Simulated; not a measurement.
The calculation used an electronic-structure code, DFT PBE, scalar-relativistic, plane waves, PAW. All cells share a 420 eV cutoff and Γ-centred k meshes spaced at most about 0.3 Å⁻¹ (about 0.25 or finer for metals, 2π included). No spin polarisation.

Temperature and zero-point effects are left out.

Two forms of ZnCd3Te2 were relaxed alike.

A.

```
CELL_PARAMETERS angstrom
7.44520 0.00000 0.00000
-3.72260 6.44773 0.00000
0.00000 0.00000 4.27300
ATOMIC_POSITIONS crystal
Zn 0.00000 0.00000 0.50000
Cd 0.50000 0.00000 0.50000
Cd 0.00000 0.50000 0.50000
Cd 0.50000 0.50000 0.50000
Te 0.33333 0.66667 0.00000
Te 0.66667 0.33333 0.00000
```

B.

```
CELL_PARAMETERS angstrom
7.52061 0.00000 0.00000
-3.76030 6.51304 0.00000
0.00000 0.00000 4.23755
ATOMIC_POSITIONS crystal
Zn 0.00000 0.00000 0.50000
Cd 0.50000 0.00000 0.00000
Cd 0.00000 0.50000 0.00000
Cd 0.50000 0.50000 0.00000
Te 0.66667 0.33333 0.50000
Te 0.33333 0.66667 0.50000
```

Problem. Which form is favoured at zero pressure, and by what margin per atom?

Solution. A is lower, by 19 meV/atom. A has space group P6/mmm (No. 191), 34.2 Å³/atom and no gap on its mesh; B has space group P6/mmm (No. 191), 34.6 Å³/atom and no gap. Counting Te atoms around Cd and Zn (those within 1.25 times the shortest such distance or 1.15 times the sum of covalent radii, 1.27 where that leaves under three; the shortest distance is added where it exceeds 1.18 times the sum of covalent radii), A has Zn 12 from 4.8 Å, Cd 4 and B has Zn 6 from 4.3 Å, Cd 4. Even the lower one lies +0.07 eV/atom against the reference forms of the elements (uncorrected), so neither is stable at this level. Both come from invented guesses.

The k mesh leaves some 4 meV/atom of noise in the energy of each metallic cell. These runs have no spin–orbit coupling, which can matter for Te. Zn atoms have no neighbour within bonding distance in P6/mmm at 34.6 Å³/atom, so such a cell has in effect fallen apart. Cells relaxed within their symmetry can be saddle points.
